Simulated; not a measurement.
All numbers below come from DFT PBE, scalar-relativistic, plane waves, PAW. Settings: cutoff 420 eV, Γ-centred meshes spaced at most about 0.3 Å⁻¹, and about 0.25 Å⁻¹ or finer for metals (2π included), Gaussian smearing. Spin is collinear in cells that carry moments; the others ran without spin or lost their moments.

These are static total energies at zero pressure.

Two relaxed structures of Sc2GeTe2:

A. (no moments)

```cif
data_structure
_symmetry_space_group_name_H-M 'P4/mmm'
_symmetry_Int_Tables_number 123
_cell_length_a 5.0419
_cell_length_b 5.0419
_cell_length_c 8.3052
_cell_angle_alpha 90.000
_cell_angle_beta 90.000
_cell_angle_gamma 90.000
_cell_volume 211.12
loop_
_atom_site_label
_atom_site_type_symbol
_atom_site_symmetry_multiplicity
_atom_site_Wyckoff_symbol
_atom_site_fract_x
_atom_site_fract_y
_atom_site_fract_z
_atom_site_occupancy
Sc1 Sc 2 g 0.00000 0.00000 0.18559 1
Ge1 Ge 1 b 0.00000 0.00000 0.50000 1
Te1 Te 2 f 0.00000 0.50000 0.00000 1
```

B. (parallel moments up to 0.2 μB)

```cif
data_structure
_symmetry_space_group_name_H-M 'I4/mmm'
_symmetry_Int_Tables_number 139
_cell_length_a 5.0208
_cell_length_b 5.0208
_cell_length_c 12.1139
_cell_angle_alpha 90.000
_cell_angle_beta 90.000
_cell_angle_gamma 90.000
_cell_volume 305.37
loop_
_atom_site_label
_atom_site_type_symbol
_atom_site_symmetry_multiplicity
_atom_site_Wyckoff_symbol
_atom_site_fract_x
_atom_site_fract_y
_atom_site_fract_z
_atom_site_occupancy
Sc1 Sc 4 e 0.50000 0.50000 0.13360 1
Te1 Te 4 d 0.00000 0.50000 0.25000 1
Ge1 Ge 2 a 0.00000 0.00000 0.00000 1
```

Problem. Which is lower in energy, and by how much?

Solution. B is lower, by 45 meV/atom. A has space group P4/mmm (No. 123), 42.2 Å³/atom and no gap on its mesh; B has space group I4/mmm (No. 139), 30.5 Å³/atom and no gap. Counting Ge or Te atoms around Sc (for each partner element, those within 1.25 times its shortest distance or 1.15 times the sum of covalent radii, where it is the nearest in units of that sum or under 1.3), A has Sc 5 and B has Sc 4. Their magnetic states differ too, which can make part of the margin. The denser one is the lower, and pressure would at first widen the difference. Both come from invented guesses. The lowest form computed isn't among them: it has space group P-6m2 (No. 187), 38.6 Å³/atom and lies 0.32 eV/atom below the best shown.

These runs have no spin–orbit coupling, which can matter for Te. The magnetic state reached may not be the lowest. Cells relaxed within their symmetry can be saddle points. Some structure types and database cells were kept out of the candidates from the start, so a known form may be missing.
